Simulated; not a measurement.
Level of theory: DFT PBE, scalar-relativistic, plane waves, PAW. Cutoff 420 eV, Γ-centred meshes of about 0.25 Å⁻¹ or finer for metals and 0.3 Å⁻¹ for insulators (2π included), Gaussian smearing. No spin polarisation.

All energies are static (0 K, no zero-point motion).

Two forms of In2S were relaxed alike.

A.

```
In S
1.0
    -3.02291    3.02291    4.50857
     3.02291   -3.02291    4.50857
     3.02291    3.02291   -4.50857
In S
4 2
Direct
  0.87500 0.44641 0.07141
  0.37500 0.80359 0.92859
  0.55359 0.62500 0.42859
  0.19641 0.12500 0.57141
  0.75000 0.25000 0.50000
  0.00000 0.00000 0.00000
```

B.

```
In S
1.0
     4.04385    0.00000    0.00000
    -2.02193    3.50208    0.00000
     0.00000    0.00000    5.67750
In S
2 1
Direct
  0.33333 0.66667 0.29350
  0.66667 0.33333 0.70650
  0.00000 0.00000 0.00000
```

Question: Which is lower in energy, and by how much?

Answer: They are level within the accuracy (3 meV/atom apart, with B the lower in these runs). A has space group I-42d (No. 122), 27.5 Å³/atom and no gap on its mesh; B has the anti-cadmium iodide type, space group P-3m1 (No. 164), 26.8 Å³/atom and no gap. Counting S atoms around In (those within 1.25 times the shortest such distance or 1.15 times the sum of covalent radii), A has In 2 and B has In 3. In A, In has 2 S at 2.71 Å; around S lie 4 In at 2.71 Å. In B, In has 3 S at 2.87 Å and 3 In at 3.31 Å; S has 6 In at 2.87 Å. Both come from trial cells of a structure search.

For metals, differences of a few meV/atom aren't resolved. With atoms moved at random, B ended within 5 meV/atom of its own energy, in a cell of lower symmetry. Other cells relaxed within their symmetry can be saddle points.

Wall times, where recorded: PBE cell relaxation (2 runs, 3 to 6 atoms), 57 s to 2.4 min each on one thread; PBE phonon run, 2 min on 3 threads. They ran on Intel Xeon Platinum 8259CL (Skylake/Cascade Lake). Launch command of the longest: `dft run input.yaml --threads 1 --pin off --max-ram 2560MiB --backend cpu --events-out ev --progress --plain --runs-dir out`. The times give a sense of scale, and aren't a controlled comparison. The hosts were shared, so the times are rough. The program was a development build.
